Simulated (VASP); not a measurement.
# HfSiO4 (I4mm) in VASP: notebook

The runs below take HfSiO4 through relaxation of cell and atoms, with PBE.

Program: VASP 6.6.1. These are calculated values, not measurements. Logs are shortened: lines on timing, memory, paths and dates and some standing lists are left out, and cuts for length are marked.

**1. The structure**

The structure is tetragonal, space group I4mm (No. 107). The conventional cell has a = 5.284 Å, b = 5.284 Å, c = 6.263 Å, α = 90.00°, β = 90.00°, γ = 90.00°. Hf (site symmetry 4mm) has 4 O at 1.88 Å as nearest neighbours. Around Si (site symmetry 4mm) lie 8 O at 2.75 Å and 1 Hf at 3.01 Å. Around O (site symmetry m) lie 1 O at 1.52 Å.

The cell was built by a generator and needn't be a form met in nature.

**2. Relaxation of cell and atoms, PBE**

Input file INCAR:

```
PREC = Normal
ENCUT = 520
EDIFF = 1E-4
ISMEAR = 0
SIGMA = 0.15
LREAL = False
LASPH = True
NELM = 60
ALGO = Fast
ISIF = 3
LWAVE = False
LCHARG = False
GGA = PE
IBRION = 2
NSW = 24
EDIFFG = -0.08
```

Input file KPOINTS:

```
Automatic mesh
0
Gamma
  4 4 4
```

Input file POSCAR:

```
HfSiO4
1.0
   -2.6421064000      2.6421064000      3.1313747200
    2.6421064000     -2.6421064000      3.1313747200
    2.6421064000      2.6421064000     -3.1313747200
Hf Si O
1 1 4
Direct
    0.6845683700      0.6845683700      0.0000000000
    0.1649940300      0.1649940300      0.0000000000
    0.6802392700      0.3238550300      0.6436157600
    0.6802392700      0.0366235100      0.3563842400
    0.3238550300      0.6802392700      0.6436157600
    0.0366235100      0.6802392700      0.3563842400
```

Potentials or basis: VASP PAW PBE potentials, release 64 (Hf_pv, Si, O).

Started as:

```sh
$ cat potpaw_PBE.64/Hf_pv/POTCAR potpaw_PBE.64/Si/POTCAR potpaw_PBE.64/O/POTCAR > POTCAR
$ mpirun -np 1 vasp_std > vasp.out
```

OUTCAR:

```text
PREC = Normal
   ENCUT = 520
   EDIFF = 1E-4
   ISMEAR = 0
   LREAL = False
   LASPH = True
   NELM = 60
   ISIF = 3
   GGA = PE
   IBRION = 2
   NSW = 24
   EDIFFG = -0.08

 ion  position               nearest neighbor table
   1  0.685  0.685  0.000-   4 1.88   6 1.88   5 1.88   3 1.88   2 3.01   2 3.25
   2  0.165  0.165  0.000-   1 3.01   1 3.25
   3  0.680  0.324  0.644-   4 1.52   1 1.88
   4  0.680  0.037  0.356-   3 1.52   1 1.88
   5  0.324  0.680  0.644-   6 1.52   1 1.88
   6  0.037  0.680  0.356-   5 1.52   1 1.88

  LATTYP: Found a body centered tetragonal cell.
 ALAT       =     5.2842128000
 C/A-ratio  =     1.1851811570

  Lattice vectors:

 A1 = (  -2.6421064000,   2.6421064000,   3.1313747200)
 A2 = (   2.6421064000,  -2.6421064000,   3.1313747200)
 A3 = (   2.6421064000,   2.6421064000,  -3.1313747200)

Analysis of symmetry for initial positions (statically):
=====================================================================
 Subroutine PRICEL returns:
 Original cell was already a primitive cell.

 Routine SETGRP: Setting up the symmetry group for a
 body centered tetragonal supercell.

 Subroutine GETGRP returns: Found  8 space group operations
 (whereof  8 operations were pure point group operations)
 out of a pool of 16 trial point group operations.

The static configuration has the point symmetry C_4v.

Analysis of symmetry for dynamics (positions and initial velocities):
=====================================================================
 Subroutine PRICEL returns:
 Original cell was already a primitive cell.

 Routine SETGRP: Setting up the symmetry group for a
 body centered tetragonal supercell.

 Subroutine GETGRP returns: Found  8 space group operations
 (whereof  8 operations were pure point group operations)
 out of a pool of 16 trial point group operations.

The dynamic configuration has the point symmetry C_4v.

 Subroutine INISYM returns: Found  8 space group operations
 (whereof  8 operations are pure point group operations),
 and found     1 'primitive' translations

----------------------------------------------------------------------------------------

                                     Primitive cell

  volume of cell :      87.4371

  direct lattice vectors                    reciprocal lattice vectors
    -2.642106400  2.642106400  3.131374720     0.000000000  0.189242946  0.159674279
     2.642106400 -2.642106400  3.131374720     0.189242946  0.000000000  0.159674279
     2.642106400  2.642106400 -3.131374720     0.189242946  0.189242946  0.000000000

  length of vectors
     4.875136931  4.875136931  4.875136931     0.247606074  0.247606074  0.267629941

[... 97 lines left out ...]
  volume/ion in A,a.u.               =      14.57        98.34
  Fermi-wavevector in a.u.,A,eV,Ry     =   1.240045  2.343345 20.921840  1.537712
  Thomas-Fermi vector in A             =   2.374503
   LORBIT       =      0    0 simple, 1 ext, 2 COOP (PROOUT), +10 PAW based schemes
   GGA     = PE    functional components
   LHFCALC =     F    Hartree Fock is set to
   AEXX    =    0.0000 exact exchange contribution
   IVDW    =     0    specifies the selected vdW correction
   LEPSILON=     F    determine dielectric tensor
   LRPA    =     F    only Hartree local field effects (RPA)
 conjugate gradient relaxation of ions
 non-spin polarized calculation
 RMM-DIIS sequential band-by-band and
 Gauss-broadening in eV      SIGMA  =   0.15
  energy-cutoff  :      520.00
  volume of cell :       87.44
 maximum number of plane-waves:      2376
   NGX = 19   NGY = 19   NGZ = 19

--------------------------------------- Ionic step        1  -------------------------------------------

 number of electron      37.9999985 magnetization

 Free energy of the ion-electron system (eV)
  ---------------------------------------------------
  ext. energy  EPLUGINS =         0.00000000
  ---------------------------------------------------
  free energy    TOTEN  =       -37.69463811 eV

  energy without entropy =      -37.65009811  energy(sigma->0) =      -37.67236811

------------------------ aborting loop because EDIFF is reached ----------------------------------------

  FORCE on cell =-STRESS in cart. coord.  units (eV):
  Direction    XX          YY          ZZ          XY          YZ          ZX
  --------------------------------------------------------------------------------------
  -------------------------------------------------------------------------------------
  Total        6.9804063      6.9804063     -2.4179098      0.0000000      0.0000000      0.0000000
  in kB      127.9073928    127.9073928    -44.3052346      0.0000000      0.0000000      0.0000000
  external PRESSURE =      70.5031837 kB  Pullay stress =       0.0000000 kB
[... 101 lines left out ...]
  FREE ENERGIE OF THE ION-ELECTRON SYSTEM (eV)
  ---------------------------------------------------
  free  energy   TOTEN  =       -38.4580161638 eV

  energy  without entropy=      -38.4514603279  energy(sigma->0) =      -38.45473825

 E-fermi :   4.1879     XC(G=0):  -9.9960

 val. band max:        4.1409992978   @ k =   0.5000   0.5000   0.0000
 cond. band min:       4.2701661332   @ k =   0.5000   0.0000   0.0000
 fundamental gap:      0.1291668354
 Fermi energy:         4.1879174005

 k-point     1 :       0.0000    0.0000    0.0000
  band No.  band energies     occupation
      1     -28.0402      2.00000
      2     -28.0402      2.00000
      3     -27.4770      2.00000
      4     -20.4851      2.00000
      5     -20.1846      2.00000
      6     -11.8268      2.00000
[... 327 lines left out ...]
     22       6.1368      0.00000
     23       7.8315      0.00000

[... ionic steps 4 to 14 ...]

--------------------------------------- Ionic step       15  -------------------------------------------

 number of electron      38.0000046 magnetization

------------------------ aborting loop because EDIFF is reached ----------------------------------------
[... 75 lines left out ...]
--------------------------------------- Ionic step       17  -------------------------------------------

 number of electron      38.0000042 magnetization

 Free energy of the ion-electron system (eV)
  ---------------------------------------------------
  ext. energy  EPLUGINS =         0.00000000
  ---------------------------------------------------
  free energy    TOTEN  =       -38.62808774 eV

  energy without entropy =      -38.61444194  energy(sigma->0) =      -38.62126484

 E-fermi :   4.3069     XC(G=0): -10.0908

 val. band max:        4.1935403572   @ k =  -0.2500   0.2500   0.2500
 cond. band min:       4.3233011869   @ k =   0.5000   0.5000   0.0000
 fundamental gap:      0.1297608297
 Fermi energy:         4.3068740766

 k-point     1 :       0.0000    0.0000    0.0000
  band No.  band energies     occupation
      1     -27.8769      2.00000
      2     -27.8769      2.00000
      3     -27.3179      2.00000
      4     -20.3999      2.00000
      5     -20.0714      2.00000
      6     -11.6748      2.00000
[... 360 lines left out ...]
  FREE ENERGIE OF THE ION-ELECTRON SYSTEM (eV)
  ---------------------------------------------------
  free  energy   TOTEN  =       -38.6280877364 eV

  energy  without entropy=      -38.6144419395  energy(sigma->0) =      -38.62126484

 reached required accuracy - stopping structural energy minimisation
```

OSZICAR:

```text
N       E                     dE             d eps       ncg     rms          rms(c)
DAV:   1     0.246534369006E+03    0.24653E+03   -0.20647E+04   598   0.154E+03
DAV:   2    -0.236562213166E+02   -0.27019E+03   -0.26441E+03   795   0.351E+02
DAV:   3    -0.426126167760E+02   -0.18956E+02   -0.18567E+02   780   0.884E+01
DAV:   4    -0.429376162039E+02   -0.32500E+00   -0.32456E+00   669   0.121E+01
[... 138 lines left out ...]
       N       E                     dE             d eps       ncg     rms          rms(c)
DAV:   1    -0.386256757860E+02   -0.15657E-02   -0.81562E-01   598   0.551E+00    0.685E-01
RMM:   2    -0.386275816909E+02   -0.19059E-02   -0.22989E-02   612   0.913E-01    0.302E-01
RMM:   3    -0.386280272572E+02   -0.44557E-03   -0.49488E-03   582   0.376E-01    0.133E-01
RMM:   4    -0.386280877364E+02   -0.60479E-04   -0.66257E-04   464   0.140E-01
  17 F= -.38628088E+02 E0= -.38621265E+02  d E =-.397501E-02
```

Run time: 1.7 min. Hardware: 1 thread of Intel Xeon Platinum 8488C (Sapphire Rapids), shared host; peak memory 0.17 GiB.

Results:

| Item | Value |
| --- | --- |
| Free energy | -38.6281 eV |
| Relaxed volume | 13.87 Å³/atom |
| Relaxed cell | a = 4.773 Å, b = 4.773 Å, c = 4.773 Å, α = 112.07°, β = 112.07°, γ = 104.40° |
| Space group after relaxing (to 0.05 Å) | I4/mmm (No. 139) |
| Energy gained by relaxing | 155.6 meV/atom |
| Ionic steps | 17 |
| Pressure after relaxing | 0.2 GPa |
| Largest force after relaxing | 0.059 eV/Å |
| Band gap on the k mesh | none (metal or under the smearing width) |

Forces in eV/Å, atoms in the order of the input:
```
Hf   0.000  0.000  0.002
Si   0.000  0.000  0.059
O    0.032  0.000 -0.015
O   -0.032  0.000 -0.015
O    0.000  0.032 -0.015
O    0.000 -0.032 -0.015
```

Stress tensor (GPa, compression positive):
```
0.05 0.00 0.00
0.00 0.05 0.00
0.00 0.00 0.45
```

The path:
| step | energy change (eV) | largest force (eV/Å) | pressure (GPa) | volume (Å³) |
| --- | --- | --- | --- | --- |
| 1 | 0.0000 | 3.4604 | 7.05 | 87.44 |
| 2 | 0.7891 | 7.6879 | -7.00 | 95.63 |
| 3 | -0.7634 | 0.3408 | -6.61 | 90.95 |
| 4 | -0.7647 | 0.6245 | -6.31 | 90.76 |
| 5 | -0.6031 | 3.8940 | 3.55 | 84.83 |
| 6 | -0.8331 | 0.6874 | -3.13 | 88.48 |
| 7 | -0.8710 | 0.5610 | 2.24 | 84.22 |
| 8 | -0.8814 | 0.2902 | 0.87 | 85.51 |
| 9 | -0.8807 | 0.2822 | 0.03 | 85.82 |
| 10 | -0.8811 | 0.2855 | 0.13 | 85.68 |
| 11 | -0.8812 | 0.2863 | 0.24 | 85.60 |
| 12 | -0.9117 | 0.2908 | 0.07 | 84.63 |
| 13 | -0.9239 | 0.2366 | -0.17 | 82.93 |
| 14 | -0.9264 | 0.2686 | -0.14 | 83.42 |
| 15 | -0.9246 | 0.5699 | 0.71 | 82.96 |
| 16 | -0.9295 | 0.2103 | 0.26 | 83.21 |
| 17 | -0.9334 | 0.0594 | 0.18 | 83.23 |

Final structure:
```xyz
6
Lattice="-2.6668 2.6668 2.9257 2.6668 -2.6668 2.9257 2.6668 2.6668 -2.9257" Properties=species:S:1:pos:R:3 pbc="T T T"
Hf    2.6668    2.6668    1.0426
Si    2.6668    2.6668   -1.8937
O     0.6829    2.6668    1.0474
O    -0.6829    2.6668    1.0474
O     2.6668    0.6829    1.0474
O     2.6668   -0.6829    1.0474
```

Caveat: the k mesh is coarse (spacing up to 0.42 Å⁻¹), so the values aren't converged; the relaxation stopped at a loose force limit of 0.08 eV/Å, so its end isn't a converged minimum.

**3. Relaxation of cell and atoms, PBE**

This run uses another cell than the first one, of 11.57 Å³/atom, 0.794 times its volume.

INCAR is that of step 2.

Input file KPOINTS:

```
Automatic mesh
0
Gamma
  5 5 5
```

Input file POSCAR:

```
HfSiO4
1.0
   -1.9229907300      1.9229907300      4.6934130400
    1.9229907300     -1.9229907300      4.6934130400
    1.9229907300      1.9229907300     -4.6934130400
Hf Si O
1 1 4
Direct
    0.2500000000      0.7500000000      0.5000000000
    0.5000000000      0.5000000000      0.0000000000
    0.0417605000      0.5417605000      0.5000000000
    0.7046895000      0.7046895000      0.0000000000
    0.4582395000      0.9582395000      0.5000000000
    0.2953105000      0.2953105000      0.0000000000
```

Potentials or basis: VASP PAW PBE potentials, release 64 (Hf_pv, Si, O).

Started as:

```sh
$ cat potpaw_PBE.64/Hf_pv/POTCAR potpaw_PBE.64/Si/POTCAR potpaw_PBE.64/O/POTCAR > POTCAR
$ mpirun -np 1 vasp_std > vasp.out
```

Wall time 2.1 min (1 thread of Intel Xeon Platinum 8488C (Sapphire Rapids), shared host); peak memory 0.19 GiB.

Results (log left out):

```
Free energy                            : -52.6841 eV
Relaxed volume                         : 11.52 Å³/atom
Relaxed cell                           : a = 5.586 Å, b = 5.586 Å, c = 5.586 Å, α = 140.77°, β = 140.77°, γ = 56.69°
Space group after relaxing (to 0.05 Å) : I-4m2 (No. 119)
Energy gained by relaxing              : 254.3 meV/atom
Ionic steps                            : 15
Pressure after relaxing                : -0.4 GPa
Largest force after relaxing           : 0.034 eV/Å
Band gap on the k mesh                 : 4.09 eV, indirect (least direct gap 4.26 eV)
```

Forces on the atoms (eV/Å):
```
Hf   0.000  0.000  0.000
Si   0.000  0.000  0.000
O    0.000  0.000 -0.034
O    0.000  0.000  0.014
O    0.000  0.000  0.034
O    0.000  0.000 -0.014
```

Stress tensor (GPa, compression positive):
```
-0.45  0.00  0.00
 0.00 -0.45  0.00
 0.00  0.00 -0.24
```

Step by step:
```csv
step,energy change (eV),largest force (eV/Å),pressure (GPa),volume (Å³)
1,0.0000,4.2088,8.94,69.42
2,-0.8012,1.5705,-19.67,76.06
3,-1.0216,2.1460,-12.66,73.68
4,-1.3217,1.8019,6.80,66.85
5,-1.4646,0.5469,-1.31,69.07
6,-1.4647,0.5495,-1.20,68.98
7,-1.4937,0.2732,1.46,68.36
8,-1.4962,0.3594,2.35,68.12
9,-1.5158,0.3584,0.23,68.81
10,-1.5195,0.3467,-0.39,69.13
11,-1.5168,0.3095,-1.97,69.76
12,-1.5201,0.3407,-0.96,69.31
13,-1.5253,0.1108,0.02,69.09
14,-1.5254,0.0929,0.10,69.11
15,-1.5259,0.0337,-0.38,69.15
```

Final structure:
```
CELL_PARAMETERS angstrom
-1.87518 1.87518 4.91633
1.87518 -1.87518 4.91633
1.87518 1.87518 -4.91633
ATOMIC_POSITIONS crystal
Hf 0.25000 0.75000 0.50000
Si 0.50000 0.50000 0.00000
O 0.03018 0.53018 0.50000
O 0.67851 0.67851 0.00000
O 0.46982 0.96982 0.50000
O 0.32149 0.32149 0.00000
```

Levels at points of the mesh, in eV from the valence-band top:
| k point | band 15 | band 16 | band 17 | band 18 | band 19 | band 20 | band 21 | band 22 | band 23 |
| --- | --- | --- | --- | --- | --- | --- | --- | --- | --- |
| (0.00, 0.00, 0.00) | -2.29 | -2.29 | -1.18 | -0.47 | -0.47 | 4.09 | 4.27 | 6.96 | 7.47 |

Caveat: the k mesh is coarse (spacing up to 0.46 Å⁻¹), so the values aren't converged; spin-orbit coupling is left out, which moves the levels of the heavy elements; an odd mesh through Γ misses points on the zone boundary, where band edges often lie; the relaxation stopped at a loose force limit of 0.08 eV/Å, so its end isn't a converged minimum.
